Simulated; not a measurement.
GaAs (zincblende): gap against strain (xy shear, engineering strain (angle))

Zincblende GaAs, relaxed with r2SCAN, then strained (xy shear, engineering strain (angle); angles, axes as in the cell below) with the atoms relaxed again within the symmetry that is left. The symmetry is F-43m (No. 216, cubic); conventional cell a = 5.666 Å, 22.74 Å³ an atom. Ga has 4 As at 2.45 Å; As has 4 Ga at 2.45 Å. Spin-unpolarised throughout; all numbers are computed.

```xyz
2
Lattice="0.0000 2.8331 2.8331 2.8331 0.0000 2.8331 2.8331 2.8331 0.0000" Properties=species:S:1:pos:R:3 pbc="T T T"
Ga    0.0000    0.0000    0.0000
As    1.4165    1.4165    1.4165
```

Gaps are the least over each mesh (PBE 8×8×8, r2SCAN 8×8×8, HSE06 6×6×6 when unstrained) and the special points, which keep their unstrained names; stress is the change from the unstrained cell, compression positive.

```
strain (%)  gap, PBE (eV)  gap, r2SCAN (eV)  gap, HSE06 (eV)  edges, HSE06  xy stress, r2SCAN (GPa)  energy rise, r2SCAN (meV/atom)
      -3.0          0.340             0.824            1.224             Γ                    +1.81                             3.9
       0.0          0.466             0.962            1.364             Γ                     0.00                             0.0
      +4.0          0.291             0.767            1.165             Γ                    -2.42                             6.9
     +4.09          0.287             0.762            1.160             Γ                    -2.47                             7.2
     +4.71          0.255             0.724            1.121             Γ                    -2.85                             9.5
```

The runs are scalar-relativistic, without spin-orbit coupling.

The meshes of the hybrids are coarse, so their gaps aren't converged to the digits shown.

Wall times with 2 atoms in the input: PBE single point (5 runs), 1.1 to 9.7 s each on 2 to 4 threads; r2SCAN single point (5 runs), 2.2 to 24 s each on 2 to 4 threads; HSE06 single point (5 runs), 25 s to 5 min each on 2 to 4 threads, plus one NVIDIA H100 GPU for one of the runs. They ran on 2 to 4 threads of various AMD EPYC and Arm Neoverse processors (where recorded), plus one NVIDIA H100 GPU for one of the runs. The times give a sense of scale, and aren't a controlled comparison. Some hosts were shared with other jobs. The program was a development build.
